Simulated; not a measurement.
Relaxed sheet of EuF2:

```
CELL_PARAMETERS angstrom
3.68968 0.00000 0.00000
-1.84484 3.19536 0.00000
0.00000 0.00000 32.00000
ATOMIC_POSITIONS crystal
Eu 0.00000 0.00000 0.50000
F 0.33333 0.66667 0.53910
F 0.33333 0.66667 0.46090
```

Theory: DFT PBE+U+D3(BJ), scalar-relativistic, plane waves, PAW. Cutoff 420 eV; k points 9×9×1 on the computed 3-atom cell (Γ-centred); Gaussian smearing, width 0.02 eV; U_eff Eu 6.00 eV on the f shells (Löwdin-orthogonalised atomic orbitals); collinear spin with starting moments 7.4 0.0 0.0 μB. The sheet is isolated along c (Coulomb cut-off).

Atoms relax at each strain; gaps are the least on the k mesh and, where one was run, the band path; stress is positive in compression. Unstrained, the thickness is 2.502 Å; its gap was read on the k mesh alone and doesn't compare with the rows, so it is left out.

Q: How does it respond to biaxial strain?

A: 
```tsv
strain (%)	ΔE (meV/cell)	σxx (N/m)	σyy (N/m)	gap	thickness (Å)
-4	84.7	3.07	3.07	3.11 eV	2.572
-2	20.7	1.46	1.46	3.09 eV	2.533
+2	18.9	-1.24	-1.24	3.07 eV	2.475
+4	73.6	-2.33	-2.33	3.07 eV	2.457
+7	213.9	-3.63	-3.63	3.09 eV	2.435
```

The state reached may not be the lowest one. Spin-orbit coupling is left out, which matters for the bands of heavy elements. The sheet is a generated trial structure of the 1H type, which may not exist.

The stresses at ±2 % give slopes of 67 (xx) and 67 N/m (yy), which are C11 + C12 and C22 + C12 of the sheet. The energy agrees: (ΔE₊ + ΔE₋)/(ε²·A) with A = 11.79 Å² is 135 N/m, against their sum of 135 N/m.

Wall-clock times with 3 atoms in the input, where recorded: PBE+U+D3(BJ) cell relaxation, 26 s; PBE+U+D3(BJ) relaxation (5 runs), 41 to 56 s each. They ran on 4 threads of Arm Neoverse V1. Launch command: `dft run input.yaml --threads 4 --pin off --max-ram 10240MiB --backend cpu --events-out ev --progress --plain --runs-dir out`. The times give a sense of scale, and aren't a controlled comparison. The hosts were shared, and the program was a development build.
